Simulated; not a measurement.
All numbers below come from DFT PBE, scalar-relativistic, plane waves, PAW. All cells share a 420 eV cutoff and Γ-centred k meshes spaced at most about 0.3 Å⁻¹ (about 0.25 or finer for metals, 2π included). No spin polarisation.

Each guess is relaxed in cell and atoms at zero pressure, on a coarse mesh first where it starts far from rest and then on a converged one. The steps can't lower the symmetry of the start, but it can rise. Energies are static (0 K, no zero-point motion).

Two unrelaxed guesses for LiC2:

Guess 1.

```xyz
6
Lattice="2.0749 -4.4253 0.0000 2.0749 4.4253 0.0000 0.0000 0.0000 2.9491" Properties=species:S:1:pos:R:3 pbc="T T T"
Li    1.0374    2.2127    0.0000
Li    1.0374   -2.2127    0.0000
C     0.8788    0.9723    1.4746
C     3.2710   -0.9723    1.4746
C     0.8788   -0.9723    1.4746
C     3.2710    0.9723    1.4746
```

Guess 2.

```xyz
3
Lattice="4.1713 0.0000 0.0000 0.0000 4.1713 0.0000 0.0000 0.0000 4.1713" Properties=species:S:1:pos:R:3 pbc="T T T"
Li    0.0000    0.0000    0.0000
C     2.0856    0.0000    0.0000
C     0.0000    2.0856    0.0000
```

Problem. Which guess leads to the lower structure, and by how much?

Solution. Guess 1 ends lower, by 0.34 eV/atom. Guess 1: Cmmm at 9.0 Å³/atom → Cmmm at 13.9 Å³/atom; Guess 2: P4/mmm at 24.2 Å³/atom → P4/mmm at 8.7 Å³/atom. Counting C atoms around Li (those within 1.25 times the shortest such distance or 1.15 times the sum of covalent radii; a plus sign parts nearer from farther groups), the end of guess 1 has Li 4 and the end of guess 2 has Li 4+8. The end of guess 1 holds C–C units of three or more atoms (shortest 1.45 Å); the end of guess 2 holds C–C chains (shortest 1.37 Å). End of guess 1. Conventional cell: a = 7.886 Å, b = 8.063 Å, c = 2.626 Å. Around Li lie 4 C at 2.22 Å and 2 Li at 2.63 Å; around C lie 2 C at 1.45–1.46 Å, 1 C at 2.05 Å and 2 Li at 2.22 Å. End of guess 2. Conventional cell: a = 4.350 Å, c = 1.373 Å. Li is surrounded by 2 Li at 1.37 Å, 4 C at 2.18 Å and 8 C at 2.57 Å; around C lie 2 C at 1.37 Å and 2 Li at 2.18 Å.

Ends held by symmetry can be saddle points. Neither end is the lowest form computed: that has the AlB2 type, space group P6/mmm (No. 191) and lies 0.91 eV/atom below the better end. Even the lowest of the cells shown lies +1.10 eV/atom against the elements. In P4/mmm an odd number of electrons in the primitive cell allows no gap without spin; a larger cell or a magnetic state could open one. Some candidate types were left out of the draw beforehand, so a known form may be missing.
